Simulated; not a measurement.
TiO: levels along high-symmetry lines

```xyz
2
Lattice="0.0000 2.1406 2.1406 2.1406 0.0000 2.1406 2.1406 2.1406 0.0000" Properties=species:S:1:pos:R:3 pbc="T T T"
Ti    0.0000    0.0000    0.0000
O     2.1406    2.1406    2.1406
```

Atoms are numbered in the order listed.

The cell was built from the rocksalt type and relaxed in the same program, and has space group Fm-3m; it needn't be a known or the stable phase.

All numbers below come from an electronic-structure code, DFT, PBE, all-electron LAPW, scalar-relativistic.

The runs use a Γ-centred 14×14×14 k mesh, Fermi–Dirac smearing of 0.05 eV, basis error target 0.5 meV/atom, no spin polarisation.

Points in fractions of the reciprocal vectors of this cell: Γ (0, 0, 0), X (0.5, 0, 0.5), U (0.625, 0.25, 0.625), K (0.375, 0.375, 0.75), L (0.5, 0.5, 0.5), W (0.5, 0.25, 0.75). The path joins them by straight lines in the order Γ–X–U–K–Γ–L–W–X; legs that retrace an earlier one aren't tabulated. Energies are in eV from the Fermi level.

Question: Metal or insulator at this level of theory?

Answer: No gap opens: metallic or semimetallic.

Question: Tabulate bands 11 to 17, counted from the lowest band of the run, along the path.

Answer: 
| k (1/Å) | point | band 11 | band 12 | band 13 | band 14 | band 15 | band 16 | band 17 |
| --- | --- | --- | --- | --- | --- | --- | --- | --- |
| 0.00 | Γ | -5.66 | -5.66 | -5.66 | -1.02 | -1.02 | -1.02 | 0.28 |
| 0.37 |  | -6.97 | -5.92 | -5.92 | -1.47 | -0.34 | -0.34 | 0.43 |
| 0.73 |  | -8.36 | -6.27 | -6.27 | -2.41 | 0.79 | 0.92 | 0.92 |
| 1.10 |  | -8.44 | -6.39 | -6.39 | -3.20 | 1.17 | 1.75 | 1.75 |
| 1.47 | X | -8.12 | -6.40 | -6.40 | -3.49 | 1.34 | 1.79 | 1.95 |
| 1.60 |  | -8.11 | -6.56 | -6.46 | -3.32 | 1.44 | 1.82 | 1.90 |
| 1.73 |  | -8.09 | -6.97 | -6.62 | -2.87 | 1.73 | 1.77 | 1.85 |
| 1.86 |  | -8.04 | -7.47 | -6.84 | -2.26 | 1.57 | 1.72 | 2.00 |
| 1.99 | U | -7.97 | -7.96 | -7.08 | -1.57 | 1.31 | 1.55 | 2.05 |
| 2.21 |  | -8.22 | -7.83 | -7.29 | -0.99 | 0.71 | 1.71 | 1.99 |
| 2.44 |  | -8.31 | -7.71 | -7.47 | -0.19 | -0.11 | 1.80 | 1.95 |
| 2.66 |  | -8.22 | -7.83 | -7.29 | -0.99 | 0.71 | 1.71 | 1.99 |
| 2.89 | K | -7.97 | -7.96 | -7.08 | -1.57 | 1.31 | 1.55 | 2.05 |
| 3.27 |  | -8.92 | -7.55 | -7.54 | 0.38 | 0.46 | 0.80 | 1.86 |
| 3.66 |  | -8.48 | -7.28 | -6.80 | -0.47 | -0.08 | 0.88 | 1.22 |
| 4.05 |  | -6.87 | -6.35 | -6.01 | -0.93 | -0.76 | -0.30 | 0.58 |
| 4.44 | Γ | -5.66 | -5.66 | -5.66 | -1.02 | -1.02 | -1.02 | 0.28 |
| 4.76 |  | -6.49 | -6.07 | -6.07 | -0.88 | -0.73 | -0.73 | 0.85 |
| 5.08 |  | -8.04 | -6.86 | -6.86 | -0.46 | -0.03 | -0.03 | 2.09 |
| 5.40 |  | -9.30 | -7.49 | -7.49 | 0.31 | 0.76 | 0.76 | 3.26 |
| 5.71 | L | -9.79 | -7.71 | -7.71 | 0.84 | 1.12 | 1.12 | 3.76 |
| 5.97 |  | -9.57 | -7.71 | -7.65 | 0.71 | 0.73 | 1.18 | 3.17 |
| 6.23 |  | -9.01 | -7.71 | -7.50 | 0.15 | 0.30 | 1.46 | 2.52 |
| 6.49 |  | -8.31 | -7.71 | -7.47 | -0.19 | -0.11 | 1.80 | 1.95 |
| 6.75 | W | -7.76 | -7.71 | -7.71 | -0.28 | -0.28 | 1.72 | 1.95 |
| 6.93 |  | -7.92 | -7.58 | -7.40 | -1.32 | 0.65 | 1.70 | 1.95 |
| 7.12 |  | -8.04 | -7.13 | -7.00 | -2.33 | 1.37 | 1.65 | 1.95 |
| 7.30 |  | -8.10 | -6.62 | -6.60 | -3.15 | 1.50 | 1.80 | 1.88 |
| 7.48 | X | -8.12 | -6.40 | -6.40 | -3.49 | 1.34 | 1.79 | 1.95 |

Time and hardware: the run behind this (2 atoms in its input) took 33 s of wall time on one thread (processor not recorded). The program was a development build.
